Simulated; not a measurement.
Tubes are rolled from the relaxed ZnS monolayer (P-6m2, bond 2.24 Å, gap on the mesh 2.55 eV), with Zn inside where it is buckled; atoms and period are relaxed, and energies count from the flat sheet.

Level of theory: DFT PBE, scalar-relativistic, plane waves, PAW.

Settings: cutoff 420 eV, Γ-centred mesh 1×1×12 on the computed 20-atom cell, Gaussian smearing of 0.05 eV; no spin polarisation.

Start ((5,5)):

```yaml
crystal:
  lattice:
    - [19.00000, 0.00000, 0.00000]
    - [0.00000, 19.50000, 0.00000]
    - [0.00000, 0.00000, 3.88609]
  atoms:
    - { symbol: Zn, position: [0.77575, 0.55711, 0.50000] }
    - { symbol: Zn, position: [0.68863, 0.70413, 0.00000] }
    - { symbol: Zn, position: [0.52947, 0.77318, 0.50000] }
    - { symbol: Zn, position: [0.35905, 0.73788, 0.00000] }
    - { symbol: Zn, position: [0.24246, 0.61172, 0.50000] }
    - { symbol: Zn, position: [0.22425, 0.44289, 0.00000] }
    - { symbol: Zn, position: [0.31137, 0.29587, 0.50000] }
    - { symbol: Zn, position: [0.47053, 0.22682, 0.00000] }
    - { symbol: Zn, position: [0.64095, 0.26212, 0.50000] }
    - { symbol: Zn, position: [0.75754, 0.38828, 0.00000] }
    - { symbol: S, position: [0.75754, 0.61172, 0.00000] }
    - { symbol: S, position: [0.64095, 0.73788, 0.50000] }
    - { symbol: S, position: [0.47053, 0.77318, 0.00000] }
    - { symbol: S, position: [0.31137, 0.70413, 0.50000] }
    - { symbol: S, position: [0.22425, 0.55711, 0.00000] }
    - { symbol: S, position: [0.24246, 0.38828, 0.50000] }
    - { symbol: S, position: [0.35905, 0.26212, 0.00000] }
    - { symbol: S, position: [0.52947, 0.22682, 0.50000] }
    - { symbol: S, position: [0.68863, 0.29587, 0.00000] }
    - { symbol: S, position: [0.77575, 0.44289, 0.50000] }
```

**Question.** What does the relaxation give?

**Answer.** The free energy falls by 55 meV/atom.

| Quantity | Value |
| --- | --- |
| excess energy (meV/atom) | -23.4 |
| period (Å) | 3.826 |
| mean diameter (Å) | 10.75 |
| gap on the mesh (eV) | 2.63 |
| highest filled level or Fermi level under vacuum (eV) | 6.14 |

Relaxed structure:
```yaml
crystal:
  lattice:
    - [19.00000, 0.00000, 0.00000]
    - [0.00000, 19.50000, 0.00000]
    - [0.00000, 0.00000, 3.82602]
  atoms:
    - { symbol: Zn, position: [0.76660, 0.55495, 0.50000] }
    - { symbol: Zn, position: [0.68250, 0.69711, 0.00000] }
    - { symbol: Zn, position: [0.52873, 0.76401, 0.50000] }
    - { symbol: Zn, position: [0.36399, 0.73003, 0.00000] }
    - { symbol: Zn, position: [0.25116, 0.60820, 0.50000] }
    - { symbol: Zn, position: [0.23340, 0.44505, 0.00000] }
    - { symbol: Zn, position: [0.31750, 0.30289, 0.50000] }
    - { symbol: Zn, position: [0.47127, 0.23599, 0.00000] }
    - { symbol: Zn, position: [0.63601, 0.26997, 0.50000] }
    - { symbol: Zn, position: [0.74884, 0.39180, 0.00000] }
    - { symbol: S, position: [0.76763, 0.61682, 0.00000] }
    - { symbol: S, position: [0.64603, 0.74776, 0.50000] }
    - { symbol: S, position: [0.46866, 0.78411, 0.00000] }
    - { symbol: S, position: [0.30328, 0.71187, 0.50000] }
    - { symbol: S, position: [0.21297, 0.55876, 0.00000] }
    - { symbol: S, position: [0.23237, 0.38318, 0.50000] }
    - { symbol: S, position: [0.35397, 0.25224, 0.00000] }
    - { symbol: S, position: [0.53134, 0.21589, 0.50000] }
    - { symbol: S, position: [0.69672, 0.28813, 0.00000] }
    - { symbol: S, position: [0.78703, 0.44124, 0.50000] }
```

The run took 3.7 min on 4 threads of Arm Neoverse V2, on a shared host, peak memory 4.2 GiB.